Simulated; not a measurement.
**Energy ranking of Hf₃Ta₂F structures**

These are results of DFT PBE, scalar-relativistic, plane waves, PAW, not measurements. All cells share a 420 eV cutoff and Γ-centred k meshes spaced at most about 0.3 Å⁻¹ (about 0.25 or finer for metals, 2π included). No spin polarisation.

The zero of energy is the elements' standard structures at the same level (F₂ as a molecule); no fitted shifts are applied.

These are static total energies at zero pressure. The comparison covers the computed candidates alone. These runs have no spin–orbit coupling, which can matter for Hf and Ta. A magnetic state wasn't ruled out in cells without spin, among them P-3m1, P4/mmm, R-3m, P-6m2, P6/mmm.

Invented guesses were relaxed alike, and ends that match in structure were merged. ΔE counts from the first row. Coordination counts Hf or Ta atoms around F (for each partner element, those within 1.25 times its shortest distance or 1.15 times the sum of covalent radii, where it is the nearest in units of that sum or under 1.3; the shortest distance is added where it exceeds 1.18 times the sum of covalent radii). The ends were matched against large subsets of the Crystallography Open Database and the Materials Project, so a missing match doesn't prove that a structure is unreported.

| # | reached from | type and space group | atoms | Å³/atom | coordination | ΔE (meV/atom) | gap on mesh (eV) | in databases |
| --- | --- | --- | --- | --- | --- | --- | --- | --- |
| 1 | NaNi2O3 type (P-3m1) | P-3m1 (No. 164) | 6 | 18.6 | F 6 | 0 | 0.00 | no match |
| 2 | Pr3MgAl2 type (P4/mmm) | P4/mmm (No. 123) | 6 | 18.9 | F 8 from 2.8 Å | 49 | 0.00 | no match |
| 3 | Tb2FeCo3 type (R-3m) | R-3m (No. 166) | 6 | 18.9 | F 6 | 146 | 0.00 | no match |
| 4 | Sr2AlGa3 type (P-6m2) | P-6m2 (No. 187) | 6 | 19.4 | F 5 | 404 | 0.00 | no match |
| 5 | TbGa2Co3 type (P6/mmm) | P6/mmm (No. 191) | 6 | 23.5 | F 6 from 3.4 Å | 1193 | 0.00 | no match |

The lowest: Space group P-3m1 (No. 164), trigonal, a = 3.129 Å, c = 13.164 Å. Hf on a site of symmetry 3m has 3 F at 2.51 Å, 3 Ta at 2.99 Å and 6 Hf at 3.13 Å; Hf on a site of symmetry -3m has 6 Ta at 3.05 Å and 6 Hf at 3.13 Å; around Ta lie 6 Hf at 2.99–3.05 Å and 6 Ta at 3.13 Å; F is surrounded by 6 Hf at 2.51 Å and 6 F at 3.13 Å. Its energy over the elements is −0.35 eV/atom. A negative formation energy is needed for stability but isn't enough: competing phases decide. An observed structure of this formula, if there is one, may be missing.

```yaml
crystal:
  lattice:
    - [3.12883, 0.00000, 0.00000]
    - [-1.56442, 2.70965, 0.00000]
    - [0.00000, 0.00000, 13.16433]
  atoms:
    - { symbol: Hf, position: [0.33333, 0.66667, 0.13248] }
    - { symbol: Hf, position: [0.00000, 0.00000, 0.50000] }
    - { symbol: Hf, position: [0.66667, 0.33333, 0.86752] }
    - { symbol: Ta, position: [0.33333, 0.66667, 0.68691] }
    - { symbol: Ta, position: [0.66667, 0.33333, 0.31309] }
    - { symbol: F, position: [0.00000, 0.00000, 0.00000] }
```

The second: Space group P4/mmm (No. 123), tetragonal, a = 2.996 Å, c = 12.621 Å. Hf on a site of symmetry 4mm has 4 F at 2.84 Å, 4 Ta at 2.99 Å, 4 Hf at 3.00 Å and 1 Hf at 3.79 Å; around Hf on a site of symmetry 4/mmm lie 4 Hf at 3.00 Å and 8 Ta at 3.13 Å; around Ta lie 8 Hf at 2.99–3.13 Å and 4 Ta at 3.00 Å; F is surrounded by 8 Hf at 2.84 Å and 4 F at 3.00 Å. Counting Hf or Ta atoms around F, the first has F 6 and the second has F 8 from 2.8 Å. Cells relaxed within their symmetry can be saddle points. Some types were kept out of the candidates beforehand, so the set may lack a known form.
